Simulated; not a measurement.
Computed with an electronic-structure code, DFT PBE, scalar-relativistic, plane waves, PAW. All cells share a 420 eV cutoff and Γ-centred k meshes spaced at most about 0.3 Å⁻¹ (about 0.25 or finer for metals, 2π included). No spin polarisation.

All energies are static (0 K, no zero-point motion).

Compare these two cells of BeAu2S2, each relaxed at this level.

A.

Space group I4/mmm (No. 139). a = 3.717 Å, b = 3.717 Å, c = 15.770 Å, α = 90.00°, β = 90.00°, γ = 90.00°
```
atom  site  symmetry       x       y       z
  Be    2a     4/mmm  0.0000  0.0000  0.0000
   S    4e       4mm  0.0000  0.0000  0.1212
  Au    4e       4mm  0.0000  0.0000  0.3977
```

B.

Space group P4/mmm (No. 123). a = 4.220 Å, b = 4.220 Å, c = 7.069 Å, α = 90.00°, β = 90.00°, γ = 90.00°
| atom | site | symmetry | x | y | z |
| --- | --- | --- | --- | --- | --- |
| Be | 1b | 4/mmm | 0.0000 | 0.0000 | 0.5000 |
| S | 2g | 4mm | 0.0000 | 0.0000 | 0.7677 |
| Au | 2f | mmm. | 0.5000 | 0.0000 | 0.0000 |

Task: Which is lower in energy, and by how much?

Result: A is lower, by 179 meV/atom. A has space group I4/mmm (No. 139), 21.8 Å³/atom and no gap on its mesh; B has space group P4/mmm (No. 123), 25.2 Å³/atom and no gap. In A, around Be lie 2 S at 1.91 Å; around S lie 1 Be at 1.91 Å and 4 Au at 2.65 Å; around Au lie 4 S at 2.65 Å. In B, around Be lie 2 S at 1.89 Å; around S lie 1 Be at 1.89 Å and 4 Au at 2.67 Å; Au has 4 S at 2.67 Å and 4 Au at 2.98 Å. Both come from invented guesses.

No dispersion correction is applied, so the spacing and binding between layers, chains or molecules are poorly described (I4/mmm), and this can change margins and order among such cells. These runs have no spin–orbit coupling, which can matter for Au. Cells relaxed within their symmetry can be saddle points.
